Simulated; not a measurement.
NaAcO₂ (NaFeO2-type structure)

Level of theory: DFT, PBEsol, scalar-relativistic, no spin polarisation; plane waves to 600 eV with PAW datasets, 8×8×8 k-mesh, Gaussian smearing of 0.05 eV. The datasets are the program's generated set soft_2.

```
Na Ac O
1.0
     1.89227    1.09250    5.58602
    -1.89227    1.09250    5.58602
     0.00000   -2.18500    5.58602
Na Ac O
1 1 2
Direct
  0.50000 0.50000 0.50000
  0.00000 0.00000 0.00000
  0.25971 0.25971 0.25971
  0.74029 0.74029 0.74029
```

The cell came from substitution into a structure type; whether the compound takes it is for experiment to say.

The cell has space group R-3m (read at 0.01 Å). In it the stress is 0.05, 0.05, 0.03, 0.00, 0.00, 0.00 GPa and the largest force component 0.002 eV/Å. Each change below starts from this cell, without further relaxation. Stress is in GPa, positive in compression, in the order xx, yy, zz, yz, xz, xy; energies are counted from the cell above.

Problem. What happens when atom 4 (O) is moved by 0.05 Å along y?

Solution. The energy changes by 4.6 meV per cell, and the force on it along the shift is -0.186 eV/Å (−F/u = 3.72 eV/Å²). Stress: -0.38, 0.56, 0.08, -0.62, 0.00, 0.00. The gap on the mesh goes from 2.83 eV to 2.78 eV.
| atom | Fx (eV/Å) | Fy | Fz |
| --- | --- | --- | --- |
| Na1 | 0.000 | -0.001 | 0.002 |
| Ac2 | 0.000 | 0.128 | -0.013 |
| O3 | 0.000 | 0.059 | -0.003 |
| O4 | 0.000 | -0.186 | 0.015 |
In a harmonic crystal the energy would rise by −½F·u = ½ × 3.72 × 0.05² eV = 4.7 meV, which matches.

Problem. What stress follows from an engineering strain of 3 % in yz, atoms carried along?

Solution. 0.04, 0.17, 0.11, -1.38, 0.00, 0.00 GPa; the energy changes by 8.9 meV per cell. The gap on the mesh goes from 2.83 eV to 2.77 eV.
```
atom  Fx (eV/Å)      Fy      Fz
 Na1      0.000   0.000   0.000
 Ac2      0.000   0.000   0.000
  O3      0.000   0.159  -0.008
  O4      0.000  -0.159   0.008
```
The change of the stress over the strain gives a clamped-atom stiffness of about 46 GPa for this component.
In a harmonic crystal the energy would rise by V(½Cε² − σ₀ε), with σ₀ the stress of the unstrained cell, = 9.0 meV, which matches.

Semilocal functionals underestimate band gaps, commonly by a third or more. These numbers lack spin–orbit coupling.

Timing: 3 timed runs behind this (PBEsol single point; inputs of 4 atoms) took 7.8 to 18 s of wall time each, on 4 threads of Intel Xeon Platinum 8259CL (Skylake/Cascade Lake). Launch command: `dft run input.yaml --threads 4 --pin off --max-ram 4096MiB --backend cpu --events-out ev --progress --plain --runs-dir out`. The hosts were shared, so the times are rough. The program was a development build.
